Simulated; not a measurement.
## BaF₂ in the MoSi2-type structure

Computed with an electronic-structure code (plane waves, PAW, 420 eV cutoff): PBE, scalar-relativistic, no spin polarisation, Γ-centred 14×14×14 mesh, 0.05 eV Gaussian smearing. The datasets are the program's generated set soft_2.

```yaml
crystal:
  lattice:
    - [-1.82950, 1.82950, 3.88521]
    - [1.82950, -1.82950, 3.88521]
    - [1.82950, 1.82950, -3.88521]
  atoms:
    - { symbol: Ba, position: [0.00000, 0.00000, 0.00000] }
    - { symbol: F, position: [0.34073, 0.34073, 0.00000] }
    - { symbol: F, position: [0.65927, 0.65927, 0.00000] }
```

This is a trial structure; measured cells of the compound in the Crystallography Open Database are in space group Fm-3m.

Cell and atoms are those of this level's equilibrium.

Path: Γ–X–P–N–Γ–M–S | S0–Γ | X–R | G–M, with Γ = (0.000, 0.000, 0.000), X = (0.000, 0.000, 0.500), P = (0.250, 0.250, 0.250), N = (0.000, 0.500, 0.000), M = (0.500, 0.500, -0.500), S = (0.305, 0.695, -0.305), S0 = (-0.305, 0.305, 0.305), R = (-0.111, 0.111, 0.500), G = (0.500, 0.500, -0.111) in reciprocal vectors of the calculation's cell.

Question: Is it a metal or an insulator, and if it has a gap, where are the band edges on this path?

Answer: An insulator with a gap of 4.33 eV on the path, the valence band topping at Γ and the conduction band bottoming at M; the smallest direct gap is 4.82 eV.

Bands as a text map, energy in eV from the Fermi level (dashes), each leg drawn with the same width:
```
  2.86 | *                         *          *                              
  2.57 |*                           ****     *            **              *  
  2.29 |                                *****                              **
  2.00 |                                                                     
  1.71 |                                                                     
  1.43 |                                                                     
  1.14 |                                                                     
  0.86 |                                                                     
  0.57 |                                                                     
  0.29 |                                                                     
  0.00 |---------------------------------------------------------------------
 -0.29 |                                                                     
 -0.57 |                                                                     
 -0.86 |                                                                     
 -1.14 |                                                                     
 -1.43 |                                                                     
 -1.71 |                                                                     
 -2.00 |                                                                     
 -2.29 |******                   *****                ******                 
 -2.57 |      *****             *     *         ******      ************     
 -2.86 |     *******************       * *******            ****        *****
 -3.14 |************** ****       ********   ********    ******************  
 -3.43 |   *              *********           ***   *****            * **    
 -3.71 | *********       ***** ****   ********************  *****************
 -4.00 |***       ***  ** * **********   *        *** *  ***          *      
 -4.29 |   **      **************      ** *****                    **********
 -4.57 |     ********            *             *********    **********       
 -4.86 | ******                   ** **                 **                   
        Γ      X      P      N      Γ      M      SS       ΓX      RG       M
```

Formal charges Ba²⁺, F⁻ balance and leave closed shells on every ion, so a band insulator is expected, and the gap is 4.33 eV.

Cost: 29 s on 2 threads of Arm Neoverse V2, with other jobs on the host, peak memory 0.73 GiB.

Kohn–Sham gaps of semilocal functionals lie under measured ones, often by a third or more. No spin–orbit coupling, a notable omission for heavy elements.
